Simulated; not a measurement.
A relaxation of cell and atoms of an ordered 8-atom cell of AlB3P4 on the zincblende lattice (P-43m) with a plane-wave code, at the level r2SCAN. The starting cell comes from a relaxation with PBE.

```yaml
crystal:
  lattice:
    - [4.8152125974, 0.0, 0.0]
    - [0.0, 4.8152125974, 0.0]
    - [0.0, 0.0, 4.8152125974]
  atoms:
    - { symbol: B, position: [0.5, 0.0, 0.0] }
    - { symbol: P, position: [0.7684396138, 0.2315603862, 0.2315603862] }
    - { symbol: B, position: [0.0, 0.5, 0.0] }
    - { symbol: P, position: [0.2315603862, 0.7684396138, 0.2315603862] }
    - { symbol: B, position: [0.0, 0.0, 0.5] }
    - { symbol: P, position: [0.2315603862, 0.2315603862, 0.7684396138] }
    - { symbol: Al, position: [0.5, 0.5, 0.5] }
    - { symbol: P, position: [0.7684396138, 0.7684396138, 0.7684396138] }
kpoints:
  mp_grid: { grid: [6, 6, 6] }
hamiltonian:
  xc: r2scan
scf:
  occupations: { method: fermi_dirac, width: 0.02 }
relax:
  f_tol: 0.005
  cell: {}
```

The trajectory has 5 recorded frames, each with positions in Å and forces in eV/Å. Some frames, the last among them, repeat a geometry solved again on a basis re-selected at its cell; pressure is positive in compression.

Step 1: energy 0.0 meV/atom from step 1, largest force component 0.102 eV/Å, pressure -1.12 GPa
```xyz
8
Lattice="4.8152 0.0000 0.0000 0.0000 4.8152 0.0000 0.0000 0.0000 4.8152" Properties=species:S:1:pos:R:3:forces:R:3 pbc="T T T"
B     2.4076    0.0000    0.0000    0.0000    0.0000    0.0000
P     3.7002    1.1150    1.1150   -0.1020    0.1020    0.1020
B     0.0000    2.4076    0.0000    0.0000    0.0000    0.0000
P     1.1150    3.7002    1.1150    0.1020   -0.1020    0.1020
B     0.0000    0.0000    2.4076    0.0000    0.0000    0.0000
P     1.1150    1.1150    3.7002    0.1020    0.1020   -0.1020
Al    2.4076    2.4076    2.4076    0.0000    0.0000    0.0000
P     3.7002    3.7002    3.7002   -0.1020   -0.1020   -0.1020
```

Step 2: energy -0.5 meV/atom from step 1, largest force component 0.028 eV/Å, pressure -0.30 GPa
```xyz
8
Lattice="4.8070 0.0000 0.0000 0.0000 4.8070 0.0000 0.0000 0.0000 4.8070" Properties=species:S:1:pos:R:3:forces:R:3 pbc="T T T"
B     2.4035    0.0000    0.0000    0.0000    0.0000    0.0000
P     3.6901    1.1169    1.1169    0.0284   -0.0284   -0.0284
B     0.0000    2.4035    0.0000    0.0000    0.0000    0.0000
P     1.1169    3.6901    1.1169   -0.0284    0.0284   -0.0284
B     0.0000    0.0000    2.4035    0.0000    0.0000    0.0000
P     1.1169    1.1169    3.6901   -0.0284   -0.0284    0.0284
Al    2.4035    2.4035    2.4035    0.0000    0.0000    0.0000
P     3.6901    3.6901    3.6901    0.0284    0.0284    0.0284
```

Step 3: energy -0.6 meV/atom from step 1, largest force component 0.017 eV/Å, pressure +0.22 GPa
```xyz
8
Lattice="4.8004 0.0000 0.0000 0.0000 4.8004 0.0000 0.0000 0.0000 4.8004" Properties=species:S:1:pos:R:3:forces:R:3 pbc="T T T"
B     2.4002    0.0000    0.0000    0.0000    0.0000    0.0000
P     3.6866    1.1137    1.1137   -0.0166    0.0166    0.0166
B     0.0000    2.4002    0.0000    0.0000    0.0000    0.0000
P     1.1137    3.6866    1.1137    0.0166   -0.0166    0.0166
B     0.0000    0.0000    2.4002    0.0000    0.0000    0.0000
P     1.1137    1.1137    3.6866    0.0166    0.0166   -0.0166
Al    2.4002    2.4002    2.4002    0.0000    0.0000    0.0000
P     3.6866    3.6866    3.6866   -0.0166   -0.0166   -0.0166
```

Step 4: energy -0.6 meV/atom from step 1, largest force component 0.000 eV/Å, pressure 0.00 GPa
```xyz
8
Lattice="4.8031 0.0000 0.0000 0.0000 4.8031 0.0000 0.0000 0.0000 4.8031" Properties=species:S:1:pos:R:3:forces:R:3 pbc="T T T"
B     2.4015    0.0000    0.0000    0.0000    0.0000    0.0000
P     3.6881    1.1150    1.1150    0.0000    0.0000    0.0000
B     0.0000    2.4015    0.0000    0.0000    0.0000    0.0000
P     1.1150    3.6881    1.1150    0.0000    0.0000    0.0000
B     0.0000    0.0000    2.4015    0.0000    0.0000    0.0000
P     1.1150    1.1150    3.6881    0.0000    0.0000    0.0000
Al    2.4015    2.4015    2.4015    0.0000    0.0000    0.0000
P     3.6881    3.6881    3.6881    0.0000    0.0000    0.0000
```

Step 5: energy -0.6 meV/atom from step 1, largest force component 0.000 eV/Å, pressure 0.00 GPa
```xyz
8
Lattice="4.8031 0.0000 0.0000 0.0000 4.8031 0.0000 0.0000 0.0000 4.8031" Properties=species:S:1:pos:R:3:forces:R:3 pbc="T T T"
B     2.4015    0.0000    0.0000    0.0000    0.0000    0.0000
P     3.6881    1.1150    1.1150    0.0000    0.0000    0.0000
B     0.0000    2.4015    0.0000    0.0000    0.0000    0.0000
P     1.1150    3.6881    1.1150    0.0000    0.0000    0.0000
B     0.0000    0.0000    2.4015    0.0000    0.0000    0.0000
P     1.1150    1.1150    3.6881    0.0000    0.0000    0.0000
Al    2.4015    2.4015    2.4015    0.0000    0.0000    0.0000
P     3.6881    3.6881    3.6881    0.0000    0.0000    0.0000
```

In 4 steps the volume changed by -0.8 %; between the first SCF and the last, each on a basis chosen for its cell, the energy fell by 0.6 meV an atom. At the end: the symmetry is P-43m (No. 215, cubic); conventional cell a = 4.803 Å, 13.85 Å³ an atom. B has 4 P at 2.04 Å; P has 3 B at 2.04 Å and 1 Al at 2.23 Å; Al has 4 P at 2.23 Å.

Command: `dft run input.yaml --threads 4 --pin off --max-ram 6451MiB --backend cpu --events-out ev --progress --plain --runs-dir out`. Wall time 13 s on 4 threads of Arm Neoverse V1 (shared host); peak host memory 0.53 GiB.

Spin-unpolarised throughout. Whether this structure exists isn't addressed.
